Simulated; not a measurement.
All cells: G0W0@PBE, full frequency by contour deformation, all-electron datasets in plane waves (scalar-relativistic, Gaussian nuclei); response cutoff 200 eV, empty bands to 200 eV, primitive cells on a 4×4×4 mesh, no spin-orbit coupling. Band edges are those of the mesh. The mesh is coarse, the sums aren't at the basis limit and many cells are compressed or hypothetical, so the values aren't those of the ambient crystals.

Q: Order these cells by the renormalisation factor Z of the valence edge, smallest first.
A.
```
O Rb
1.0
     0.00000    3.03300    3.03300
     3.03300    0.00000    3.03300
     3.03300    3.03300    0.00000
O Rb
1 2
Direct
  0.00000 0.00000 0.00000
  0.25000 0.25000 0.25000
  0.75000 0.75000 0.75000
```
B.
```cif
data_structure
_symmetry_space_group_name_H-M 'P 1'
_symmetry_Int_Tables_number 1
_cell_length_a 3.9345
_cell_length_b 3.9345
_cell_length_c 3.9345
_cell_angle_alpha 60.000
_cell_angle_beta 60.000
_cell_angle_gamma 60.000
_cell_volume 43.07
loop_
_atom_site_label
_atom_site_type_symbol
_atom_site_fract_x
_atom_site_fract_y
_atom_site_fract_z
_atom_site_occupancy
Na1 Na 0.00000 0.00000 0.00000 1
I1 I 0.50000 0.50000 0.50000 1
```
C.
```xyz
2
Lattice="0.0000 2.4100 2.4100 2.4100 0.0000 2.4100 2.4100 2.4100 0.0000" Properties=species:S:1:pos:R:3 pbc="T T T"
Be    0.0000    0.0000    0.0000
S     1.2050    1.2050    1.2050
```
D.
```yaml
crystal:
  lattice:
    - [0.00000, 2.93000, 2.93000]
    - [2.93000, 0.00000, 2.93000]
    - [2.93000, 2.93000, 0.00000]
  atoms:
    - { symbol: Bi, position: [0.00000, 0.00000, 0.00000] }
    - { symbol: F, position: [0.25000, 0.25000, 0.25000] }
    - { symbol: F, position: [0.50000, 0.50000, 0.50000] }
    - { symbol: F, position: [0.75000, 0.75000, 0.75000] }
```

A: D (0.70), A (0.72), C (0.79), B (0.81).

Model cells at fixed atoms, which needn't be the relaxed known crystals.
